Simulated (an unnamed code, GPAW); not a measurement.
## A script for SiGe₃ (PBE in single-zeta orbitals)

These are simulated results from GPAW 26.7.0, not measurements. The cell was built from a prototype and was relaxed with r2SCAN in plane waves (unnamed code). Not every such cell is a known phase. All runs are without spin polarisation.

Space group P-4m2 (No. 115), tetragonal; a = 3.970 Å, c = 5.594 Å in the conventional setting, 22.04 Å³ an atom. Around Si lie 4 Ge at 2.41 Å; around Ge lie 2 Si at 2.41 Å and 2 Ge at 2.45 Å; around Ge lie 4 Ge at 2.45 Å.

The basis is minimal: single zeta, one radial function for each shell that the log's basis lists. It describes the filled bands fairly and the empty ones poorly.

Input script:

```python
import json
from ase import Atoms
from gpaw import GPAW, PW, FermiDirac

atoms = Atoms(['Si', 'Ge', 'Ge', 'Ge'],
              cell=[[3.969908, 0.0, 0.0], [0.0, 3.969908, 0.0], [0.0, 0.0, 5.593955]],
              scaled_positions=[[0.0, 0.0, 0.0], [-0.0, 0.5, 0.244293], [0.5, 0.5, 0.5], [0.5, 0.0, 0.755707]],
              pbc=True)
calc = GPAW(mode='lcao', basis='sz(dzp)', h=0.2, xc='PBE', kpts={'size': (4, 4, 4), 'gamma': True},
            occupations=FermiDirac(0.02), maxiter=100, legacy_gpaw=True, txt='gpaw.txt')
atoms.calc = calc
res = {'energy': atoms.get_potential_energy(force_consistent=True)}
res['electrons'] = calc.get_number_of_electrons()
res['k'] = calc.get_ibz_k_points().tolist()
res['levels'] = [calc.get_eigenvalues(kpt=i).tolist() for i in range(len(res['k']))]
points = [[0.0, 0.0, 0.0], [0.0, 0.5, 0.0], [0.5, 0.5, 0.0], [0.0, 0.0, 0.5], [0.0, 0.5, 0.5], [0.5, 0.5, 0.5], [0.0, 0.0, 0.05]]
bands = calc.fixed_density(kpts=points, symmetry='off', txt='bands.txt')
res['points'] = [bands.get_eigenvalues(kpt=i).tolist() for i in range(len(points))]
json.dump(res, open('results.json', 'w'))
print('free energy (eV):', round(res['energy'], 5))
```

Command: `python run.py`.

The log gpaw.txt, trimmed of paths, versions and times, then the last line on the terminal. An iter line gives the energy in eV and the logarithms of the changes of orbitals (plane waves alone) and density (c: converged):

```
___ ___ ___ _ _ _
 |   |   |_  | | | |

 | | | | | . | | | |

 |__ |  _|___|_____|  26.7.0
 |___|_|

Input parameters:
  basis: sz(dzp)
  h: 0.2
  kpts: {gamma: True,
         size: (4, 4, 4)}
  maxiter: 100
  mode: lcao
  occupations: {fixmagmom: False,
                name: fermi-dirac,
                width: 0.02}
  xc: PBE

System changes: positions, numbers, cell, pbc, initial_charges, initial_magmoms

Initialize ...

species:
  Si:
    name:    Silicon
    Z:       14.0
    valence: 4
    core:    10
    charge:  0.0  # [|e|]
    compensation charges:
      type: gauss
      rc: 0.33  # [Å]
      lmax: 2
    cutoffs:
      filter: 1.86  # [Å]
      core: 2.06  # [Å]
    projectors
    | kind |    occ | energy [eV] | rcut [Å] |

    |------|--------|-------------|----------|

    |   3s |  2.000 |     -10.812 |    1.058 |

    |   3p |  2.000 |      -4.081 |    1.058 |

    |    s |        |      16.399 |    1.058 |

    |    p |        |      23.130 |    1.058 |

    |    d |        |       0.000 |    1.058 |

    LCAO basis set for Si:
      Name: sz(dzp)
      Number of radial functions: 2
      Number of spherical harmonics: 4
        l=0, rc=6.8594 Bohr: 3s-sz confined orbital
        l=1, rc=9.0625 Bohr: 3p-sz confined orbital
      Number of RI-basis functions 0

  Ge:
    name:    Germanium
    Z:       32.0
    valence: 4
    core:    28
    charge:  0.0  # [|e|]
    compensation charges:
      type: gauss
      rc: 0.32  # [Å]
      lmax: 2
    cutoffs:
      filter: 1.77  # [Å]
      core: 3.42  # [Å]
    projectors
    | kind |    occ | energy [eV] | rcut [Å] |

    |------|--------|-------------|----------|

    |   4s |  2.000 |     -11.726 |    1.005 |

    |   4p |  2.000 |      -3.896 |    1.005 |

    |    s |        |      15.485 |    1.005 |

    |    p |        |      23.315 |    1.005 |

    |    d |        |       0.000 |    1.005 |

    LCAO basis set for Ge:
      Name: sz(dzp)
      Number of radial functions: 2
      Number of spherical harmonics: 4
        l=0, rc=6.6406 Bohr: 4s-sz confined orbital
        l=1, rc=8.9688 Bohr: 4p-sz confined orbital
      Number of RI-basis functions 0

Reference energy: -179179.257808  # eV

Spin-paired calculation

Convergence criteria:
 Maximum [total energy] change in last 3 cyles: 0.0005 eV / valence electron
 Maximum integral of absolute [dens]ity change: 0.0001 electrons / valence electron
 Maximum integral of absolute [eigenst]ate change: 4e-08 eV^2 / valence electron
 Maximum number of scf [iter]ations: 100
 (Square brackets indicate name in SCF output, whereas a 'c' in
 the SCF output indicates the quantity has converged.)

Symmetries present (total): 8

  ( 1  0  0)  ( 1  0  0)  ( 0  1  0)  ( 0  1  0)  ( 0 -1  0)  ( 0 -1  0)
  ( 0  1  0)  ( 0 -1  0)  ( 1  0  0)  (-1  0  0)  ( 1  0  0)  (-1  0  0)
  ( 0  0  1)  ( 0  0  1)  ( 0  0 -1)  ( 0  0 -1)  ( 0  0 -1)  ( 0  0 -1)

  (-1  0  0)  (-1  0  0)
  ( 0  1  0)  ( 0 -1  0)
  ( 0  0  1)  ( 0  0  1)

64 k-points: 4 x 4 x 4 Monkhorst-Pack grid + [1/8,1/8,1/8]
18 k-points in the irreducible part of the Brillouin zone
       k-points in crystal coordinates                weights
   0:     0.00000000    0.00000000    0.00000000          1/64
   1:     0.00000000    0.00000000    0.25000000          2/64
   2:     0.00000000    0.00000000    0.50000000          1/64
   3:     0.25000000    0.00000000    0.00000000          4/64
   4:     0.25000000    0.00000000    0.25000000          8/64
   5:     0.25000000    0.00000000    0.50000000          4/64
   6:     0.25000000    0.25000000    0.00000000          4/64
   7:     0.25000000    0.25000000    0.25000000          8/64
   8:     0.25000000    0.25000000    0.50000000          4/64
   9:     0.50000000    0.00000000    0.00000000          2/64
          ...
  17:     0.50000000    0.50000000    0.50000000          1/64

Wave functions: LCAO
  Diagonalizer: Serial LAPACK
  Atomic Correction: dense with blas
  Data-type: complex

Occupation numbers: Fermi-Dirac:
  width: 0.0200  # eV

Eigensolver
   LCAO using direct dense diagonalizer

Densities:
  Coarse grid: 20*20*28 grid
  Fine grid: 40*40*56 grid
  Total Charge: 0.000000

Density mixing:
  Method: separate
  Backend: msr1
  Linear mixing parameter: 0.05
  old densities: 10
  Width of damping distribution: 1.1
  Damping of long wavelength oscillations: 20

Hamiltonian:
  XC and Coulomb potentials evaluated on a 40*40*56 grid
  Using the PBE Exchange-Correlation functional
  Interpolation: tri-quintic (5. degree polynomial)
  Poisson solver: FastPoissonSolver using
    Stencil: 6*3+1=19 point O(h^6) finite-difference Laplacian
    FFT axes: [np.int64(0), np.int64(1), np.int64(2)]
    FST axes: []

XC parameters: PBE with 2 nearest neighbor stencil

Total number of cores used: 1

Number of atoms: 4
Number of atomic orbitals: 16
Number of bands in calculation: 14
Number of valence electrons: 16
Bands to converge: occupied

... initialized

Initializing position-dependent things.

Density initialized from atomic densities
   .---------.
  /|         |

 * |         |

 | |         |

 | |  Gee    |

 | |         |

 |Ge         |

 | .---------.
 |/         /
 Si--------*
Positions:
   0 Si     0.000000    0.000000    0.000000    ( 0.0000,  0.0000,  0.0000)
   1 Ge     0.000000    1.984954    1.366564    ( 0.0000,  0.0000,  0.0000)
   2 Ge     1.984954    1.984954    2.796978    ( 0.0000,  0.0000,  0.0000)
   3 Ge     1.984954    0.000000    4.227391    ( 0.0000,  0.0000,  0.0000)

Unit cell:
           periodic     x           y           z      points  spacing
  1. axis:    yes    3.969908    0.000000    0.000000    20     0.1985
  2. axis:    yes    0.000000    3.969908    0.000000    20     0.1985
  3. axis:    yes    0.000000    0.000000    5.593955    28     0.1998

  Lengths:   3.969908   3.969908   5.593955
  Angles:   90.000000  90.000000  90.000000

Effective grid spacing dv^(1/3) = 0.1989

iter:   1   -16.802496        c
iter:   2   -16.799120        c -1.06
iter:   3   -16.768508        c -1.08
iter:   4   -16.768048        c -1.90
iter:   5   -16.768021c       c -3.07
iter:   6   -16.768019c       c -3.54
iter:   7   -16.768019c       c -4.15c

Converged after 7 iterations.

Energy contributions relative to reference atoms: (reference = -179179.257808)

Kinetic:        +24.365476
Potential:      -21.048177
External:        +0.000000
XC:             -20.147800
Entropy (-ST):   -0.000000
Local:           +0.062482
SIC:             +0.000000
--------------------------
Free energy:    -16.768019
Extrapolated:   -16.768019

Showing only first 2 kpts
 Kpt  Band  Eigenvalues  Occupancy
  0     6      5.64494    1.99999
  0     7      5.65656    1.99999
  0     8      6.21971    0.00000
  0     9      7.41905    0.00000

  1     6      4.74428    2.00000
  1     7      4.74428    2.00000
  1     8      6.97364    0.00000
  1     9      7.95663    0.00000

Fermi level: 5.90254

Gap: 0.491 eV
Transition (v -> c):
  (s=0, k=0, n=7, [0.00, 0.00, 0.00]) -> (s=0, k=11, n=8, [0.50, 0.00, 0.50])
Direct/indirect transitions are different
Direct gap: 0.563 eV
Transition at: (s=0, k=0, n=7, [0.00, 0.00, 0.00])

free energy (eV): -16.76802
```

The gap in the log is over the mesh alone; results.json adds the listed points. PBE in single-zeta orbitals gives a gap of 0.49 eV. On the same cell, plane-wave PBE (unnamed code, 6×6×6 k points and the special points) gives a gap of 0.29 eV and r2SCAN a gap of 0.57 eV; on shared hosts these took about 9.5 and 20 core-seconds on the 4-atom cell. Semilocal gaps usually lie below measured ones.

Spin-orbit coupling is left out.
